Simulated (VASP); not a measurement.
A run of VASP 6.6.1:

The input INCAR:

```
SYSTEM = RbH
ALGO = Fast
EDIFF = 1E-6
ENCUT = 520
GGA = PE
ISIF = 2
ISMEAR = -1
LASPH = .TRUE.
LCHARG = .FALSE.
LREAL = .FALSE.
LWAVE = .FALSE.
NBANDS = 12
NELM = 100
PREC = Accurate
SIGMA = 0.02
```

KPOINTS

```
k-points
0
G
  6 6 6
  0 0 0
```

File POSCAR:

```
RbH
1.0
   -0.1071454870      3.1862608759      3.1862608759
    3.1862608759     -0.1071454870      3.1862608759
    3.1862608759      3.1862608759     -0.1071454870
Rb H
1 1
Direct
   -0.0042784380     -0.0042784380     -0.0042784380
    0.2542784380      0.2542784380      0.2542784380
```

Potentials or basis: VASP PAW PBE potentials, release 64 (Rb_sv, H).

The run is started by

```console
$ cat potpaw_PBE.64/Rb_sv/POTCAR potpaw_PBE.64/H/POTCAR > POTCAR
$ mpirun -np 1 vasp_std > vasp.out
```

Hardware: 1 thread of Intel(R) Xeon(R) 6975P-C (Granite Rapids), on a shared host.

Problem. Estimate the wall time of this run.

Solution. It took 18 s on 1 thread of Intel(R) Xeon(R) 6975P-C (Granite Rapids), on a shared host, peak memory 0.2 GiB. Counts: scf iterations 16, k points 32.
